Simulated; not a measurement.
Geometry optimisation: input, command and trajectory.

```yaml
crystal:
  lattice:
    - [-1.7763434034, 1.7763434034, 4.3575924115]
    - [1.7763434034, -1.7763434034, 4.3575924115]
    - [1.7763434034, 1.7763434034, -4.3575924115]
  atoms:
    - { symbol: "Y", position: [0.0, 0.0, 0.0] }
    - { symbol: Re, position: [0.665, 0.665, 0.0] }
    - { symbol: Re, position: [0.335, 0.335, 0.0] }
basis:
  ecutwfc: 420
kpoints:
  mp_grid: { grid: [6, 6, 6] }
hamiltonian:
  xc: pbe
scf:
  occupations: { method: gaussian, width: 0.1 }
  lower_state_search: "off"
output:
  forces: true
  stress: true
  eigenvalues: true
relax:
  adjacent_minimum: "off"
  f_tol: 0.04
  max_steps: 70
  cell: { stress_tol: 0.4 }
```

```bash
dft run input.yaml --threads 1 --pin off --max-ram 2560MiB --backend cpu --events-out ev --progress --plain --runs-dir out
```

Method: DFT PBE, scalar-relativistic, plane waves, PAW.

Of 15 frames 10 are shown, positions in Å and forces in eV/Å; the SCF threshold varies from step to step. Steps run on the plane waves of an earlier cell, with a Pulay correction in the pressure. The basis is chosen afresh for the last frame, the zero of the energies, and at times for earlier ones too; energy and pressure step there, also at an unchanged geometry. Here that happened at step 11 (-46 meV/atom, 3.0 GPa); the frames before carry an error of that size.

```xyz
3
Lattice="-1.7763 1.7763 4.3576 1.7763 -1.7763 4.3576 1.7763 1.7763 -4.3576" Properties=species:S:1:pos:R:3:forces:R:3 pbc="T T T" step=1 free_energy_over_end_meV_per_atom=640.06 pressure_GPa=0.67
Y     0.0000    0.0000    0.0000    0.0000    0.0000    0.0000
Re    0.0000    0.0000    5.7956    0.0000    0.0000    1.6172
Re    0.0000    0.0000    2.9196    0.0000    0.0000   -1.6172
3
Lattice="-1.6976 1.6976 4.7866 1.6976 -1.6976 4.7866 1.6976 1.6976 -4.7866" Properties=species:S:1:pos:R:3:forces:R:3 pbc="T T T" step=3 free_energy_over_end_meV_per_atom=275.73 pressure_GPa=2.02
Y     0.0000    0.0000    0.0000    0.0000    0.0000    0.0000
Re    0.0000    0.0000    6.5701    0.0000    0.0000   -0.5358
Re    0.0000    0.0000    3.0031    0.0000    0.0000    0.5358
3
Lattice="-1.6578 1.6578 4.9937 1.6578 -1.6578 4.9937 1.6578 1.6578 -4.9937" Properties=species:S:1:pos:R:3:forces:R:3 pbc="T T T" step=4 free_energy_over_end_meV_per_atom=177.54 pressure_GPa=0.61
Y     0.0000    0.0000    0.0000    0.0000    0.0000    0.0000
Re    0.0000    0.0000    6.8207    0.0000    0.0000    0.4839
Re    0.0000    0.0000    3.1668    0.0000    0.0000   -0.4839
3
Lattice="-1.6146 1.6146 5.4134 1.6146 -1.6146 5.4134 1.6146 1.6146 -5.4134" Properties=species:S:1:pos:R:3:forces:R:3 pbc="T T T" step=6 free_energy_over_end_meV_per_atom=93.58 pressure_GPa=-3.23
Y     0.0000    0.0000    0.0000    0.0000    0.0000    0.0000
Re    0.0000    0.0000    7.4557    0.0000    0.0000    0.3337
Re    0.0000    0.0000    3.3711    0.0000    0.0000   -0.3337
3
Lattice="-1.5897 1.5897 5.5251 1.5897 -1.5897 5.5251 1.5897 1.5897 -5.5251" Properties=species:S:1:pos:R:3:forces:R:3 pbc="T T T" step=7 free_energy_over_end_meV_per_atom=79.01 pressure_GPa=-0.73
Y     0.0000    0.0000    0.0000    0.0000    0.0000    0.0000
Re    0.0000    0.0000    7.6321    0.0000    0.0000    0.3086
Re    0.0000    0.0000    3.4181    0.0000    0.0000   -0.3086
3
Lattice="-1.5851 1.5851 5.5576 1.5851 -1.5851 5.5576 1.5851 1.5851 -5.5576" Properties=species:S:1:pos:R:3:forces:R:3 pbc="T T T" step=9 free_energy_over_end_meV_per_atom=76.37 pressure_GPa=-0.19
Y     0.0000    0.0000    0.0000    0.0000    0.0000    0.0000
Re    0.0000    0.0000    7.6883    0.0000    0.0000    0.1333
Re    0.0000    0.0000    3.4269    0.0000    0.0000   -0.1333
3
Lattice="-1.5799 1.5799 5.5994 1.5799 -1.5799 5.5994 1.5799 1.5799 -5.5994" Properties=species:S:1:pos:R:3:forces:R:3 pbc="T T T" step=10 free_energy_over_end_meV_per_atom=75.50 pressure_GPa=-0.05
Y     0.0000    0.0000    0.0000    0.0000    0.0000    0.0000
Re    0.0000    0.0000    7.7555    0.0000    0.0000   -0.0215
Re    0.0000    0.0000    3.4434    0.0000    0.0000    0.0215
3
Lattice="-1.5677 1.5677 5.7628 1.5677 -1.5677 5.7628 1.5677 1.5677 -5.7628" Properties=species:S:1:pos:R:3:forces:R:3 pbc="T T T" step=12 free_energy_over_end_meV_per_atom=6.13 pressure_GPa=1.13
Y     0.0000    0.0000    0.0000    0.0000    0.0000    0.0000
Re    0.0000    0.0000    7.9905    0.0000    0.0000    0.1244
Re    0.0000    0.0000    3.5352    0.0000    0.0000   -0.1244
3
Lattice="-1.5543 1.5543 5.9280 1.5543 -1.5543 5.9280 1.5543 1.5543 -5.9280" Properties=species:S:1:pos:R:3:forces:R:3 pbc="T T T" step=13 free_energy_over_end_meV_per_atom=0.84 pressure_GPa=0.22
Y     0.0000    0.0000    0.0000    0.0000    0.0000    0.0000
Re    0.0000    0.0000    8.2301    0.0000    0.0000    0.0325
Re    0.0000    0.0000    3.6259    0.0000    0.0000   -0.0325
3
Lattice="-1.5613 1.5613 5.8959 1.5613 -1.5613 5.8959 1.5613 1.5613 -5.8959" Properties=species:S:1:pos:R:3:forces:R:3 pbc="T T T" step=15 free_energy_over_end_meV_per_atom=0.00 pressure_GPa=-0.25
Y     0.0000    0.0000    0.0000    0.0000    0.0000    0.0000
Re    0.0000    0.0000    8.1889    0.0000    0.0000   -0.0376
Re    0.0000    0.0000    3.6029    0.0000    0.0000    0.0376
```

The start puts this composition into another compound's structure type, which needn't suit it. At the end the space group is I4/mmm (tolerance 0.05 Å).

The run took 20 s on 1 thread of Intel(R) Xeon(R) 6975P-C (Granite Rapids), with other jobs on the host, peak memory 0.39 GiB.

The k mesh is coarse. Spin–orbit coupling is left out, which can shift energies with elements as heavy as these.